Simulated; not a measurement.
**WO₃: a line through a two-coordinate scan**

How does the energy of WO₃ (P6/mmm, No. 191; 12 atoms in the cell) vary with shift of O7 along [1 2 0], at c/a of the conventional cell at fixed volume = 0.464?

Method: DFT PBE, scalar-relativistic, plane waves, PAW.

42 further runs of the same task are left out: 42 set aside as unsound or not needed.

**1. The starting structure**

The structure is hexagonal, space group P6/mmm (No. 191). Conventional cell: a = 7.442 Å, b = 7.442 Å, c = 3.826 Å, α = 90.00°, β = 90.00°, γ = 120.00°. Around W (site symmetry mmm) lie 6 O at 1.91 to 1.92 Å. Around O (site symmetry mmm) lie 2 W at 1.91 Å. O (site symmetry mm2) is surrounded by 2 W at 1.92 Å.

Structure file:

```cif
data_structure
_symmetry_space_group_name_H-M 'P6/mmm'
_symmetry_Int_Tables_number 191
_cell_length_a 7.4420
_cell_length_b 7.4420
_cell_length_c 3.8261
_cell_angle_alpha 90.000
_cell_angle_beta 90.000
_cell_angle_gamma 120.000
_cell_volume 183.52
loop_
_atom_site_label
_atom_site_type_symbol
_atom_site_symmetry_multiplicity
_atom_site_Wyckoff_symbol
_atom_site_fract_x
_atom_site_fract_y
_atom_site_fract_z
_atom_site_occupancy
W1 W 3 f 0.50000 0.00000 0.00000 1
O1 O 3 g 0.50000 0.00000 0.50000 1
O2 O 6 l 0.21451 0.42901 0.00000 1
```

This cell was relaxed beforehand with the same method: volume 15.29 Å³/atom, gap on the mesh 0.67 eV.

**2. The scan**

Atoms count from 1 in the order of the input.

The energy is mapped over a free internal coordinate and the cell.

The axes are (1) shift of O7 along [1 2 0], its symmetry partners moved as symmetry demands (measured in the relaxed cell): 9 values from −0.230 Å; (2) c/a of the conventional cell at fixed volume: 9 values from 0.447 to 0.581.

Nothing else is relaxed (all other coordinates fixed). Energies count from the relaxed crystal. Points are written as (first, second).

**3. The run at (−0.230 Å, 0.464)**

Contents of input.yaml:

```yaml
crystal:
  lattice:
    - [7.7008945884, 0.0, 0.0]
    - [-3.8504472942, 6.6691703454, 0.0]
    - [0.0, 0.0, 3.573215089]
  atoms:
    - { symbol: W, position: [0.5, 0.0, 0.0] }
    - { symbol: W, position: [0.5, 0.5, 0.0] }
    - { symbol: W, position: [0.0, 0.5, 0.0] }
    - { symbol: O, position: [0.5, 0.0, 0.5] }
    - { symbol: O, position: [0.5, 0.5, 0.5] }
    - { symbol: O, position: [0.0, 0.5, 0.5] }
    - { symbol: O, position: [0.1966619512, 0.3933239024, 0.0] }
    - { symbol: O, position: [0.8033380488, 0.1966619512, 0.0] }
    - { symbol: O, position: [0.6066760976, 0.8033380488, 0.0] }
    - { symbol: O, position: [0.8033380488, 0.6066760976, 0.0] }
    - { symbol: O, position: [0.1966619512, 0.8033380488, 0.0] }
    - { symbol: O, position: [0.3933239024, 0.1966619512, 0.0] }
basis:
  ecutwfc: 520.0
kpoints:
  mp_grid: { grid: [6, 6, 8] }
hamiltonian:
  xc: pbe
  pseudopotentials: { kind: paw, paw: { folder: soft_1 } }
scf:
  occupations: { method: gaussian, width: 0.05 }
output:
  forces: true
  stress: true
  eigenvalues: true
```

The run is started by

```
$ dft run input.yaml --threads 4 --pin off --max-ram 8192MiB --backend cpu --events-out ev --progress --plain --runs-dir out
```

The session goes on with these runs: the other points of the line.

Q: Predict the outcome of this session. Wanted: for each run, shift of O7 along [1 2 0], its symmetry partners moved as symmetry demands; energy; slope; pressure; largest force on an atom.

As calculated:

| shift of O7 along [1 2 0], its symmetry partners moved as symmetry demands (measured in the relaxed cell) (Å) | step | energy (meV/atom) | slope (meV/atom per Å) | pressure (GPa) | band gap on the k-mesh (eV) | largest force on an atom (eV/Å) |
| --- | --- | --- | --- | --- | --- | --- |
| −0.230 | 3 | 423 | −1643 | −1.8 | 0.595 | 3.18 |
| −0.172 | 4 | 337 | −1337 | −0.3 | 0.643 | 2.58 |
| −0.115 | 5 | 270 | −1019 | 1.4 | 0.684 | 1.97 |
| −0.058 | 6 | 221 | −685 | 3.4 | 0.719 | 1.32 |
| 0.000 | 7 | 191 | −333 | 5.4 | 0.745 | 0.64 |
| 0.058 | 8 | 183 | 45 | 7.5 | 0.762 | 0.09 |
| 0.115 | – | 197 | 460 | 9.8 | 0.777 | 0.89 |
| 0.172 | 9 | 237 | 925 | 12.2 | 0.790 | 1.79 |
| 0.230 | 10 | 305 | 1463 | 14.7 | 0.687 | 2.83 |

Energies count from the relaxed crystal. Rows without a step come from runs not printed here or follow by symmetry. Slopes come from the forces (and the stress, where the cell changes), not from differences of energies.

**Reading.** Along the line the energy is lowest at 0.058 Å, 183 meV/atom from the zero. Energies and slopes round the minimum, fitted together, put the minimum at 0.0509 Å, with a curvature of about 6800 meV/atom per Å². The well is lopsided: two grid steps out, the energy rises by 38 meV/atom towards smaller values and 54 meV/atom towards larger ones. The highest point computed, at −0.230 Å, lies 240 meV/atom above the lowest. This is one cut through a surface in two coordinates; the map's lowest point lies off it. These runs have no spin-orbit coupling; with W it would split and shift bands.

These are semilocal Kohn-Sham gaps, which aren't the measured quantity. Such gaps usually fall short of the measured ones.

Cost: 10 timed runs behind this (inputs of 12 atoms) took 9.3 s to 13 min of wall time each (median 9.6 s), on 4 threads of AMD EPYC 9R45 (Zen 5) or Arm Neoverse V2. Of these: PBE single point (8 runs), 9.3 to 10 s each; PBE cell relaxation, 13 s. The times give a sense of scale, and aren't a controlled comparison. The hosts were shared, and the program was a development build.
